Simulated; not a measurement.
Computed with DFT PBE, scalar-relativistic, plane waves, PAW. Settings: cutoff 420 eV, Γ-centred meshes spaced at most about 0.3 Å⁻¹, and about 0.25 Å⁻¹ or finer for metals (2π included), Gaussian smearing. No spin polarisation.

These are static total energies at zero pressure.

**Question.** Order these relaxed structures of TaSi5B2 by energy, lowest first, with the energy over the lowest of them.
1.

```xyz
8
Lattice="2.9962 0.0000 0.0000 -1.4981 2.5948 0.0000 0.0000 0.0000 13.5766" Properties=species:S:1:pos:R:3 pbc="T T T"
Ta    0.0000    0.0000    0.1604
Si    0.0000    0.0000    3.8235
Si    0.0000    1.7299    5.7966
Si    0.0000    0.0000    9.6494
Si    0.0000    1.7299   11.6194
Si    1.4981    0.8649    7.7394
B     0.0000    1.7299    1.8580
B     1.4981    0.8649    1.8482
```

2.

```xyz
8
Lattice="3.2183 0.0000 0.0000 -1.6091 2.7871 0.0000 0.0000 0.0000 12.0328" Properties=species:S:1:pos:R:3 pbc="T T T"
Ta    0.0000    0.0000    6.0164
Si    0.0000    1.8581    1.6478
Si    1.6091    0.9290   10.3850
Si    0.0000    0.0000    3.4631
Si    0.0000    0.0000    8.5697
Si    0.0000    0.0000    0.0000
B     0.0000    1.8581    7.5220
B     1.6091    0.9290    4.5108
```

3.

```xyz
8
Lattice="3.1895 -3.1963 0.0000 3.1895 3.1963 0.0000 -0.1001 0.0000 5.4100" Properties=species:S:1:pos:R:3 pbc="T T T"
Ta    3.1895    2.3703    0.0000
Si    3.1394    2.4743    2.7050
Si    3.1895   -0.4915    0.0000
Si    3.1394   -0.6448    2.7050
Si    4.7819    0.9216    3.6626
Si    1.4969    0.9216    1.7475
B     4.9682    0.9928    0.3071
B     1.3107    0.9928    5.1029
```

**Answer.** 2 (0 meV/atom), 1 (45 meV/atom), 3 (186 meV/atom). Forms: cell 2 P-3m1; cell 1 P3m1; cell 3 C2. Counting Si or Ta atoms around B (for each partner element, those within 1.25 times its shortest distance or 1.15 times the sum of covalent radii, where it is the nearest in units of that sum or under 1.3; a plus sign parts groups by distance over the sum of covalent radii): cell 2 has B 3+3; cell 1 has B 3; cell 3 has B 2+3. Cell 2 holds Si–Si nets (shortest 2.48 Å); cell 1 holds B–B nets (shortest 1.73 Å); cell 3 holds Si–Si nets (shortest 2.44 Å). All come from invented guesses. The lowest form computed isn't among them: it has space group R3m (No. 160), 13.4 Å³/atom and lies 53 meV/atom below the best shown. Even the lowest of the cells shown lies +0.20 eV/atom against the elements.

Spin–orbit coupling, which can matter for Ta, is left out. Cells relaxed within their symmetry can be saddle points. Some candidate types were left out of the draw beforehand, so a known form may be missing.
